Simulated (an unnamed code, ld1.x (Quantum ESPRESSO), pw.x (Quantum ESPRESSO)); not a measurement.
From atom to crystal: TM potential for beryllium

```json
{
  "Element": "Be (Z = 4)",
  "Generator": "ld1.x (Quantum ESPRESSO) 7.5",
  "Type": "norm-conserving Troullier–Martins (Kleinman–Bylander form)",
  "Functional": "LDA (PW92)",
  "Relativity": "scalar-relativistic",
  "Frozen core": "[He]",
  "Valence charge": "2",
  "Reference configuration": "2s1 2p1",
  "Partial waves": "2p (bound): rc 3.45 bohr; 3d channel at -0.15 Ry: rc 2.85 bohr; 2s (bound): rc 2.20 bohr",
  "Local potential": "the s channel",
  "Core correction": "Bessel-smoothed model core, default radius (core density twice the valence density)"
}
```

Atomic tests: cutoffs needed: 8 Ry and 12 Ry (the cutoffs (Ry, on a coarse ladder) from which the occupation-weighted sum of valence levels, in a spherical-Bessel basis at the reference potential, stays within 10 and 1 mRy of its value at 400 Ry); ghost test: no extra level below or beside the all-electron valence levels (p, d, s, f tested) (spherical-Bessel basis up to 400 Ry, 20 bohr box); largest excitation error: +42 meV (all-electron minus pseudo) for 2s1 2p0, out of 5 test configurations.

Crystal test: fcc Be in pw.x 7.5, no spin, 18³ k-points, Fermi–Dirac smearing 0.01 Ry, cutoffs 50/200 Ry. The reference is all-electron LAPW (unnamed code) with the same functional, mesh and smearing; V0 and B0 come from Birch–Murnaghan fits to the pressures at five volumes. Errors are pseudo minus all-electron; Δ is the rms difference of the E(V) curves that follow from these fits, minima aligned, over ±6 % about the mean V0. Mesh and smearing are coarse, so the numbers serve the comparison and aren't converged zero-temperature values; the lattice is a test structure that the element need not adopt.

```csv
V (Å³/atom),P all-electron (GPa),P pseudo (GPa)
7.163,6.53,-12.08
7.351,2.77,-13.80
7.540,-0.58,-15.36
7.729,-3.58,-16.77
7.917,-6.26,-18.04
```

All-electron: a0 = 3.108 Å (V0 = 7.51 Å³/atom), B0 = 128.8 GPa.

Pseudopotential: mean pressure error (GPa): -14.98. The pressure does not cross zero within the volumes sampled, so no fit is given. The largest radius (3.45 bohr) exceeds half the bond length (2.08 bohr), so the spheres overlap, which is one possible source of error among others. This is a poor potential for the solid. The atomic tests give no hint of an error of this size, and its cause was not traced.

At the middle volume, how do free energy and pressure move when the wave cutoff is lowered (ecutrho kept at four times it)?

```json
{"cutoff (Ry)": "22", "shift of F (meV/atom)": "+5.1", "shift of P (GPa)": "-0.22"}
{"cutoff (Ry)": "30", "shift of F (meV/atom)": "+0.4", "shift of P (GPa)": "-0.02"}
{"cutoff (Ry)": "40", "shift of F (meV/atom)": "+0.3", "shift of P (GPa)": "+0.01"}
```

The run at the middle volume (195 k-points, 6 iterations) took about 2.6 s on one core of a shared host (Neoverse-V2, 96 threads, 742 GiB, load 40).
